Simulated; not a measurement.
input.yaml

```yaml
crystal:
  lattice:
    - [0.0, 2.9648909269, 2.9648909269]
    - [2.9648909269, 0.0, 2.9648909269]
    - [2.9648909269, 2.9648909269, 0.0]
  atoms:
    - { symbol: Pd, position: [0.125, 0.125, 0.125], spin: 0.429 }
    - { symbol: Pd, position: [0.875, 0.875, 0.875], spin: 0.429 }
hamiltonian:
  xc: blyp
  pseudopotentials:
    kind: paw
    paw:
      Pd: "pseudopotentials/Pd.paw"
basis:
  ecutwfc: 420
  fft_grid_basis: typed
kpoints:
  mp_grid: { grid: [15, 15, 15], shift: [0, 0, 0] }
magnetization:
  spin_polarized: true
scf:
  occupations: { method: fermi_dirac, width: 0.05 }
```

Terminal output

```
Engine: dft, aarch64-unknown-linux-gnu
Pseudopotentials: kind: paw
Pseudopotential: Pd, paw, valence charge 18, recommended cutoff 420 eV (normal) 
Functional definition: BLYP
  parameter beta = 0.0042
  parameter a = 0.04918
  parameter b = 0.132
  parameter c = 0.2533
  parameter d = 0.349
  exchange = b88_x(beta = beta)
  correlation = lyp_c(a = a, b = b, c = c, d = d)
Crystal: 2 atoms, lattice volume = 52.126 Å³
Basis set: ecut = 420 eV, 965 PW (Γ), exchange–correlation on 60×60×60 points (8 copies of the dense FFT grid, shifted against one another)
Bands: 23, of which v1, the nominal top of the filled ones, is band 18 counted from 1 (17 counted from 0)
Symmetry: 48 space group operations
Space group: Fd-3m (ITA 227), of the structure as read, at distance tolerance 3.7e-5 Å
Magnetic group: BNS 227.128 (UNI 1630), of the structure as read, at distance tolerance 3.7e-5 Å
k-points: 120 of 3375
Non-local potential: Pd, projectors of the file, l = 0: 2, l = 1: 2, l = 2: 2, l = 3: 1
PAW form: soft (Blöchl's): semilocal exchange-correlation on the pseudo side does not see the compensation charge
PAW frozen core: Pd, regenerated for the run's functional, and the local potential with it (the file was generated under x = pbe(κ = 0.804, μ = 0.2195149727645171), c = pbe(β = 0.06672455060314922))
PAW one-centre angular grid: Pd, 590 points (default); XC on 64 Gauss nodes
Initial density: superposition of atomic densities (chi_scale 0.1, normalization cell)
Starting moments: Σ|m| = 0.858 μB on 2 of 2 sites
Initial wavefunctions: pseudopotential atomic-orbital guess
Functional: x = b88, c = lyp
SCF iter   1: F=—  HF=-13975.790856 eV  |F-HF|=—  |Δ(HF+E_count)|=         —  Δρ=6.40e-2 (↑6.14e-2 ↓6.40e-2)  dr2=1.01e1  dr2_m=5.00e-3  M=0.918 μB ∫|m|=0.928 μB  β_m=1.00  ethr=3.10e-3  ⟨swp⟩=5.9  Hψ=23007  notcnv=0
SCF iter   2: F=—  HF=-13974.101406 eV  |F-HF|=—  |Δ(HF+E_count)|=    1.69e0  Δρ=3.07e-2 (↑2.46e-2 ↓3.07e-2)  dr2=2.06e0  dr2_m=6.15e-3  M=1.029 μB ∫|m|=1.053 μB  β_m=1.00  ethr=3.10e-3  ⟨swp⟩=2.2  Hψ=10999  notcnv=0
spin-set hold released at iteration 2 (site moments show no strong build): the magnetisation degrees of freedom join the quasi-Newton model from the next iteration; the mixer history was kept
SCF iter   3: F=—  HF=-13973.667653 eV  |F-HF|=—  |Δ(HF+E_count)|=   4.34e-1  Δρ=1.03e-2 (↑9.85e-3 ↓1.03e-2)  dr2=1.03e-1  dr2_m=2.16e-3  M=0.932 μB ∫|m|=0.964 μB  β_m=0.30  ethr=3.10e-3  ⟨swp⟩=2.1  Hψ=9575  notcnv=0
SCF iter   4: F=—  HF=-13973.643086 eV  |F-HF|=—  |Δ(HF+E_count)|=   2.46e-2  Δρ=5.19e-3 (↑3.04e-3 ↓5.19e-3)  dr2=4.51e-3  dr2_m=6.36e-3  M=0.892 μB ∫|m|=0.918 μB  β_m=0.39  ethr=2.87e-4  ⟨swp⟩=2.6  Hψ=11754  notcnv=0  defer=11
SCF iter   5: F=—  HF=-13973.648722 eV  |F-HF|=—  |Δ(HF+E_count)|=   5.64e-3  Δρ=2.55e-3 (↑2.08e-3 ↓2.55e-3)  dr2=3.43e-4  dr2_m=2.40e-3  M=0.884 μB ∫|m|=0.911 μB  β_m=0.54  ethr=1.25e-5  ⟨swp⟩=2.5  Hψ=10026  notcnv=0  defer=11
SCF iter   6: F=—  HF=-13973.650609 eV  |F-HF|=—  |Δ(HF+E_count)|=   1.89e-3  Δρ=3.70e-4 (↑3.43e-4 ↓3.70e-4)  dr2=2.75e-6  dr2_m=5.96e-5  M=0.879 μB ∫|m|=0.910 μB  β_m=0.77  ethr=9.53e-7  ⟨swp⟩=2.1  Hψ=9745  notcnv=0  defer=11
SCF iter   7: F=—  HF=-13973.650739 eV  |F-HF|=—  |Δ(HF+E_count)|=   1.30e-4  Δρ=2.70e-4 (↑2.57e-4 ↓2.70e-4)  dr2=8.04e-7  dr2_m=3.29e-5  M=0.876 μB ∫|m|=0.908 μB  β_m=0.89  ethr=7.64e-9  ⟨swp⟩=2.0  Hψ=7952  notcnv=0  defer=11
SCF iter   8: F=—  HF=-13973.650755 eV  |F-HF|=—  |Δ(HF+E_count)|=   1.65e-5  Δρ=8.48e-5 (↑7.68e-5 ↓8.48e-5)  dr2=8.10e-8  dr2_m=3.08e-6  M=0.871 μB ∫|m|=0.902 μB  β_m=0.94  ethr=2.23e-9  ⟨swp⟩=2.3  Hψ=10201  notcnv=0  defer=11
SCF iter   9: F=—  HF=-13973.650757 eV  |F-HF|=—  |Δ(HF+E_count)|=   1.98e-6  Δρ=1.08e-5 (↑3.53e-6 ↓1.08e-5)  dr2=5.48e-8  dr2_m=2.01e-8  M=0.869 μB ∫|m|=0.900 μB  β_m=0.97  ethr=2.25e-10  ⟨swp⟩=3.0  Hψ=13247  notcnv=0
SCF iter  10: F=-13973.650757 eV  HF=-13973.650757 eV  |F-HF|=1.95e-10  |Δ(HF+E_count)|=   4.88e-9  Δρ=7.19e-7 (↑7.14e-7 ↓7.19e-7)  dr2=3.88e-10  dr2_m=1.39e-10  M=0.869 μB ∫|m|=0.900 μB  ethr=1.52e-10  ⟨swp⟩=2.1  Hψ=10875  notcnv=0
SCF 1 converged in 10 iterations: F = -13973.650757 eV  dr2 = 3.88e-10
SCF converged after 10 iterations
Magnetization: 0.8687 μB (18.4344 up, 17.5656 down)
Absolute magnetization: 0.8996 μB (∫|ρ↑−ρ↓|, with the PAW one-centre terms)
Spin contamination: 0.0040 ħ² per cell (⟨S²⟩ above its minimum at these occupations)
Per-site moments (μB) at R_I (Å): [(0.42349213549884085, 1.0591642306349738), (0.42349213549884057, 1.0591642306349738)]
Free energy (F): -13973.650757 eV
Harris-Foulkes:  -13973.650757 eV  (|F-HF|=1.95e-10)
Internal energy: -13973.609520 eV  (E = F + TS)
E sigma→0 (E₀):  -13973.630138 eV
Entropy (-TS):   -0.041238 eV (-20.619 meV/atom)
Fermi energy:    9.428771 eV
--- Per-component energies (eV) ---
  E_band       = -630.124128
  E_kinetic    = 1027.088964
  E_local      = -5636.535727  (includes V_loc(G=0)·N_el)
  E_nonlocal   = 433.155368
  E_hartree    = 2307.336665
  E_xc         = -329.238205
  E_vxc        = -411.675505  (∫ρ·V_xc dr)
  E_paw        = -7537.318970  (= ΣΔE_a)
  E_vpaw       = -656.832734  (= ΣTr[D̂ρ^β])
  E_aug_tail   = 0.000360  (compensation charges beyond the density's cutoff)
  E_ewald      = -4238.271630
  E_core_change = 0.173656  (= ΣΔE_core)
  E_smearing   = -0.041238  (= −TS)
  E_closure    = 0.000000  (closes the sum)
  Σ components = -13973.650757   (vs F -13973.650757, Δ=0.00e0)
```

Cost: the run behind this (2 atoms in its input) needed 7.2 s of wall time on 2 threads (processor not recorded). The program was a development build.
